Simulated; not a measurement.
# A sheet of WSe2 under strain

A free-standing layer, 3 atoms in a cell of 3.286 × 3.286 Å at 120° (1H type), 3.37 Å between its outer nuclei, the layer of the known bulk crystal. The program: PBE+D3(BJ), PAW, 420 eV, 12×12×1 mesh. It is strained by x per cent equally along both axes, atoms relaxed; y is the tensile stress along x per length. The small cell can't ripple, as a free sheet would under compression.

| x (%) | y (N/m) |
| --- | --- |
| -4.0 | -7.09 |
| -2.0 | -3.22 |
| 0.0 | 0.01 |
| 2.0 | 2.75 |
| 4.0 | 5.07 |
| 7.0 | ? |

**Question.** Fit y = c1 x + c2 x² to the other rows, give the stiffness, and predict the missing row.

**Answer.** Least squares on the rows shown. y = 1.514 x − 0.06287 x². The stiffness C11 + C12 is 100 c1 = 151 N/m, and the parabola would peak at x = 12 %, far outside the rows, so that is no strength. At x = 7.0 the fit asked for gives 7.52 N/m. The run gave 7.93 N/m, so the fit is 0.41 N/m too low, 2.7 % of the span of the series, against an rms of 0.03 N/m on the fitted rows. The row lies outside the fitted range. With a term in x³ added, a fit to the same known rows predicts 8.09 N/m, so most of the miss is curvature that the known rows already hold.

Spin–orbit coupling is left out, which can shift energies with elements as heavy as these.

Cost: 6 runs of about 10 core-minutes in all, on Intel Xeon Processor @ 2.70GHz (shared hosts).